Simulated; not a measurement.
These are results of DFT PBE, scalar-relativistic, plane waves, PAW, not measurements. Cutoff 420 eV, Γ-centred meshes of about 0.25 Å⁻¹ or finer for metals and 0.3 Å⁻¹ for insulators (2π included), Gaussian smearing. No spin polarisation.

Relaxed structures of Ga2SnO4, with energies over the first row. Coordination counts O atoms around Ga and Sn (those within 1.25 times the shortest such distance or 1.15 times the sum of covalent radii; a plus sign parts nearer from farther groups; the shortest distance is added where it is long for a bond).

```
#                form                               sites  V (Å³/atom)             coordination  ΔE (meV/atom)
1                  P1  Ga 1a, 1a; Sn 1a; O 1a, 1a, 1a, 1a         16.3               Ga 4, Sn 3              0
2               I-42m                  Ga 4d; Sn 2b; O 8i         15.9               Ga 4, Sn 4            132
3  spinel type, Fd-3m                Ga 16d; Sn 8a; O 32e         12.8               Ga 6, Sn 4            145
4              P6_322              Ga 4f; Sn 2b; O 2c, 6g         15.4  Ga 4, Sn 6+3 from 2.8 Å            162
5                Fmmm                 Ga 8f; Sn 4a; O 16m         20.6               Ga 4, Sn 4            213
```

A further structure, relaxed alike:

```
Ga Sn O
1.0
     1.75988    1.01607    8.86792
    -1.75988    1.01607    8.86792
     0.00000   -2.03214    8.86792
Ga Sn O
2 1 4
Direct
  0.78798 0.78798 0.78798
  0.21202 0.21202 0.21202
  0.00000 0.00000 0.00000
  0.13575 0.13575 0.13575
  0.72000 0.72000 0.72000
  0.86425 0.86425 0.86425
  0.28000 0.28000 0.28000
```

Question: Place it among the others.

Answer: It falls between rows 4 and 5, 194 meV/atom above row 1, with space group R-3m (No. 166) and 13.6 Å³/atom. Counting O atoms around Ga and Sn, this cell has Ga 1+4, Sn 6 from 2.5 Å and row 1 has Ga 4, Sn 3. Around Ga lie 1 O at 1.81 Å and 4 O at 2.03–2.07 Å; Sn has 6 O at 2.48 Å; around O on its first site lie 4 Ga at 2.03–2.07 Å; O on its second site is surrounded by 1 Ga at 1.81 Å and 3 Sn at 2.48 Å.

The k mesh leaves some 4 meV/atom of noise in the energy of each metallic cell. With atoms moved at random, row 1 came back. Row 2, row 3, row 4, row 5 and the further cell had no clear such test and can be saddle points.

Wall-clock times, where recorded: PBE cell relaxation (6 runs, 7 to 14 atoms), 31 s to 3 min each on one thread; PBE phonon run, 31 min on 3 threads. They ran on Intel Xeon 6975P-C (Granite Rapids). Launch command of the longest: `dft run input.yaml --threads 3 --pin off --max-ram 7680MiB --backend cpu --events-out ev --progress --plain --runs-dir out`. Each time covers all that its run computed. The hosts were shared, and the program was a development build.
